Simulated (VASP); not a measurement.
# KTaO₃: training a force field on the fly

KTaO₃, Pm-3m (no. 221), 40 atoms in the cell. PBE, machine-learned force field trained on the fly; PAW potentials Ta, K_pv, O (PBE set).

## Input

INCAR.step1:
```
ALGO = Fast
ANDERSEN_PROB = 0.1
EDIFF = 1E-5
ENCUT = 450
IBRION = 0
ISIF = 2
ISMEAR = 0
ISYM = 0
LCHARG = F
LREAL = Auto
LWAVE = F
MDALGO = 1
ML_CTIFOR = 1E-6
ML_ICRITERIA = 0
ML_LMLFF = T
ML_MODE = train
ML_NMDINT = 1
NELM = 100
NELMIN = 4
NSW = 80
POTIM = 2.0
PREC = Normal
RANDOM_SEED = 491308 0 0
SIGMA = 0.05
TEBEG = 1280
```

INCAR.step2:
```
ALGO = Fast
EDIFF = 1E-5
ENCUT = 450
IBRION = 0
ISIF = 2
ISMEAR = 0
ISYM = 0
LANGEVIN_GAMMA = 10 10 10
LCHARG = F
LREAL = Auto
LWAVE = F
MDALGO = 3
ML_CTIFOR = 0.02
ML_LMLFF = T
ML_MODE = train
NELM = 100
NELMIN = 4
NSW = 1500
POTIM = 2.0
PREC = Normal
RANDOM_SEED = 23146 0 0
SIGMA = 0.05
TEBEG = 768
TEEND = 1600
```

INCAR.step3:
```
ALGO = Fast
EDIFF = 1E-5
ENCUT = 450
ISMEAR = 0
ISYM = 0
LCHARG = F
LREAL = Auto
LWAVE = F
ML_LMLFF = T
ML_MODE = refit
NELM = 100
NELMIN = 4
PREC = Normal
SIGMA = 0.05
```

INCAR.step4:
```
ENCUT = 450
IBRION = -1
ISMEAR = 0
ISYM = 0
LCHARG = F
LWAVE = F
ML_LMLFF = T
ML_MODE = run
NSW = 0
NWRITE = 2
PREC = Normal
SIGMA = 0.05
```

INCAR.step5:
```
ALGO = Fast
EDIFF = 1E-5
ENCUT = 450
ISMEAR = 0
ISYM = 0
LCHARG = F
LREAL = Auto
LWAVE = F
NELM = 100
NELMIN = 4
PREC = Normal
SIGMA = 0.05
```

INCAR.step6:
```
EDIFFG = -2E-4
ENCUT = 450
IBRION = 2
ISIF = 2
ISMEAR = 0
ISYM = 0
LCHARG = F
LWAVE = F
ML_LMLFF = T
ML_MODE = run
NSW = 300
NWRITE = 0
PREC = Normal
SIGMA = 0.05
```

INCAR.step9:
```
ENCUT = 450
IBRION = 6
ISIF = 2
ISMEAR = 0
ISYM = 0
LCHARG = F
LWAVE = F
ML_LMLFF = T
ML_MODE = run
NFREE = 2
NSW = 1
NWRITE = 0
PHON_LMC = T
PHON_NSTRUCT = -1
POTIM = 0.01
PREC = Normal
SIGMA = 0.05
```

KPOINTS:
```
k-points
0
Gamma
  1 1 1
```

POSCAR.step1:
```
KTaO3
1.0
    7.9766000000      0.0000000000      0.0000000000
    0.0000000000      7.9766000000      0.0000000000
    0.0000000000      0.0000000000      7.9766000000
Ta K O
8 8 24
Direct
    0.0128470500      0.0094296100     -0.0044405200
   -0.0061863100      0.0020873600      0.4995287000
   -0.0032361600      0.5013473600      0.0003841300
    0.0055261000      0.5017484400      0.4885533800
    0.4902797500     -0.0017807700     -0.0038914400
    0.4945452300     -0.0011349400      0.5049606700
    0.5029161100      0.5059223900     -0.0042738700
    0.5088684900      0.5042407200      0.4979107800
    0.2508962200      0.2489089000      0.2532750300
    0.2533268600      0.2466541600      0.7554398300
    0.2513804400      0.7522512100      0.2470311900
    0.2406375700      0.7682928700      0.7435404500
    0.7476369500      0.2618337100      0.2533097800
    0.7510149900      0.2420762000      0.7578533000
    0.7707681200      0.7450581600      0.2433821000
    0.7467082800      0.7538018700      0.7527864200
   -0.0059436700     -0.0054330500      0.2460771500
    0.0009454100     -0.0054319500      0.7530394100
   -0.0052921600      0.4892532200      0.2590173700
    0.0092761700      0.4998296000      0.7561161200
    0.4984306500     -0.0030587900      0.2628354500
    0.4857413200      0.0003985500      0.7355127100
    0.4905278500      0.4983778700      0.2497714300
    0.4979908800      0.5102640700      0.7550797000
    0.0034395300      0.2437955000      0.0024658200
    0.0032391700      0.2368525000      0.4914147400
    0.0022278900      0.7545990500      0.0038629600
    0.0051048100      0.7412223900      0.5017448700
    0.4911301000      0.2430950000      0.0022998400
    0.4991121800      0.2500177000      0.5010605400
    0.4933592000      0.7584092300      0.0026649200
    0.4987956000      0.7526926200      0.4926931000
    0.2591076400      0.0114659000      0.0009339000
    0.2435481200     -0.0051184200      0.4884561800
    0.2415624200      0.4980442400      0.0054509000
    0.2619364000      0.5011005100      0.4927672600
    0.7509450900      0.0030131800     -0.0031263900
    0.7394978500      0.0018609700      0.4955092900
    0.7485658600      0.5027562500     -0.0002422300
    0.7497140000      0.4917160900      0.4997211900
```

Commands (each step's output is kept before the next begins):
```
cat potpaw_PBE.64/Ta/POTCAR potpaw_PBE.64/K_pv/POTCAR potpaw_PBE.64/O/POTCAR > POTCAR
cp INCAR.step1 INCAR
cp POSCAR.step1 POSCAR
mpirun -np 8 vasp_gam > vasp.out
cp ML_ABN ../ML_AB
cp CONTCAR POSCAR
cp ../ML_AB ML_AB
cp INCAR.step2 INCAR
mpirun -np 8 vasp_gam > vasp.out
cp ML_ABN ../ML_AB
cp CONTCAR POSCAR
cp ../ML_AB ML_AB
cp INCAR.step3 INCAR
mpirun -np 8 vasp_gam > vasp.out
cp ML_FFN ../ML_FF
cp ../ML_FF ML_FF
rm ML_AB
cp INCAR.step4 INCAR
mpirun -np 8 vasp_gam > vasp.out
cp INCAR.step5 INCAR
mpirun -np 8 vasp_gam > vasp.out
cp INCAR.step6 INCAR
mpirun -np 8 vasp_gam > vasp.out
cp CONTCAR ../POSCAR.min
cp CONTCAR POSCAR
cp INCAR.step5 INCAR
mpirun -np 8 vasp_gam > vasp.out
cp INCAR.step4 INCAR
mpirun -np 8 vasp_gam > vasp.out
cp INCAR.step9 INCAR
mpirun -np 8 vasp_gam > vasp.out
cp DYNMATFULL ../DYNMATFULL
```

## Result

- Force error of the fit (eV/Å): 0.095
- Energy error of the fit (eV/atom): 0.0015
- DFT steps: 172

The training runs are MD at 768 to 1600 K, 3.2 ps in all.

Between the last frame of the training run and the structure relaxed on the force field, the force field gives 6.852 eV and DFT 6.854 eV.

ML_LOGFILE.step1:
```
# STATUS This line describes the overall status of each step.
# STATUS
# STATUS nstep ..... MD time step or input structure counter
# STATUS state ..... One-word description of step action
# STATUS             - "accurate"  (1) : Errors are low, force field is used
# STATUS             - "threshold" (2) : Errors exceeded threshold, structure is sampled from ab initio
# STATUS             - "learning"  (3) : Stored configurations are used for training force field
# STATUS             - "critical"  (4) : Errors are high, ab initio sampling and learning is enforced
# STATUS             - "predict"   (5) : Force field is used in prediction mode only, no error checking
# STATUS             - "predfast"  (6) : Prediction mode only, no error checking, no error estimates
# STATUS             - "interval"  (7) : Errors exceeded threshold, but too close to last sampling (ML_NMDINT)
# STATUS is ........ Integer representation of above one-word description (integer in parenthesis)
# STATUS doabin .... Perform ab initio calculation (T/F)
# STATUS iff ....... Force field available (T/F, False after startup hints to possible convergence problems)
[... 34 lines left out ...]
BEEF                   77   9.94915751E-06   6.06220384E-02   2.74209939E-02   1.00000000E-06   1.04930058E+00   6.47821462E-01
BEEF                   78   1.02159000E-05   6.56805377E-02   2.85292492E-02   1.00000000E-06   1.04861778E+00   6.55633757E-01
BEEF                   79   1.03021888E-05   6.78705404E-02   2.92799468E-02   1.00000000E-06   1.07117226E+00   6.61412105E-01
BEEF                   80   1.04881514E-05   6.79313629E-02   2.99962298E-02   1.00000000E-06   1.07273631E+00   6.66734385E-01
ERR                    77   1.48409117E-03   1.25366239E-01   1.48998283E+00
ERR                    78   1.51777066E-03   1.24930545E-01   1.50098935E+00
ERR                    79   1.49339544E-03   1.24255113E-01   1.48077224E+00
ERR                    80   1.56294956E-03   1.24454161E-01   1.42621713E+00
```

ML_LOGFILE.step2:
```
# STATUS This line describes the overall status of each step.
# STATUS
# STATUS nstep ..... MD time step or input structure counter
# STATUS state ..... One-word description of step action
# STATUS             - "accurate"  (1) : Errors are low, force field is used
# STATUS             - "threshold" (2) : Errors exceeded threshold, structure is sampled from ab initio
# STATUS             - "learning"  (3) : Stored configurations are used for training force field
# STATUS             - "critical"  (4) : Errors are high, ab initio sampling and learning is enforced
# STATUS             - "predict"   (5) : Force field is used in prediction mode only, no error checking
# STATUS             - "predfast"  (6) : Prediction mode only, no error checking, no error estimates
# STATUS             - "interval"  (7) : Errors exceeded threshold, but too close to last sampling (ML_NMDINT)
# STATUS is ........ Integer representation of above one-word description (integer in parenthesis)
# STATUS doabin .... Perform ab initio calculation (T/F)
# STATUS iff ....... Force field available (T/F, False after startup hints to possible convergence problems)
[... 34 lines left out ...]
BEEF                 1497   1.65646323E-05   7.47985768E-02   3.33983635E-02   8.39532100E-02   1.63777719E+00   1.17171465E+00
BEEF                 1498   1.51184809E-05   6.93153158E-02   3.10740582E-02   8.39532100E-02   1.53338780E+00   1.09505393E+00
BEEF                 1499   1.38564010E-05   6.51476056E-02   2.88945391E-02   8.39532100E-02   1.44542435E+00   1.03171779E+00
BEEF                 1500   1.23654490E-05   5.90343924E-02   2.64793900E-02   8.25396822E-02   1.29986625E+00   9.28311936E-01
ERR                  1220   2.37109624E-03   1.21279258E-01   1.88063064E+00
ERR                  1319   2.47094771E-03   1.20505935E-01   1.86509073E+00
ERR                  1457   2.52121858E-03   1.20502415E-01   1.88287146E+00
ERR                  1500   2.56584730E-03   1.20530825E-01   1.89163705E+00
```

ML_LOGFILE.step3:
```
# STATUS This line describes the overall status of each step.
# STATUS
# STATUS nstep ..... MD time step or input structure counter
# STATUS state ..... One-word description of step action
# STATUS             - "accurate"  (1) : Errors are low, force field is used
# STATUS             - "threshold" (2) : Errors exceeded threshold, structure is sampled from ab initio
# STATUS             - "learning"  (3) : Stored configurations are used for training force field
# STATUS             - "critical"  (4) : Errors are high, ab initio sampling and learning is enforced
# STATUS             - "predict"   (5) : Force field is used in prediction mode only, no error checking
# STATUS             - "predfast"  (6) : Prediction mode only, no error checking, no error estimates
# STATUS             - "interval"  (7) : Errors exceeded threshold, but too close to last sampling (ML_NMDINT)
# STATUS is ........ Integer representation of above one-word description (integer in parenthesis)
# STATUS doabin .... Perform ab initio calculation (T/F)
# STATUS iff ....... Force field available (T/F, False after startup hints to possible convergence problems)
[... 20 lines left out ...]
# BEEF bee_ave_stress ... Bayesian error estimate of stresses (average) (kB)
# BEEF              nstep       bee_energy    bee_max_force    bee_ave_force        threshold   bee_max_stress   bee_ave_stress
# BEEF                  2                3                4                5                6                7                8
# SPRSC This line shows the results of sparsification regarding the number
# SPRSC of reference structures and local reference configurations.
# SPRSC
STATUS                  0  learning  3      T      F         0         0
STATUS                  1  accurate  1      F      T         1         1
SPRSC                   0       171       171 Ta       354       354 K        388       388 O       1194      1194
ERR                     0   1.52770356E-03   9.47604866E-02   1.52223838E+00
```

VASP 6.6.1 took 993 s on 8 cores (Intel Xeon 6975P-C (Granite Rapids)), a shared host.
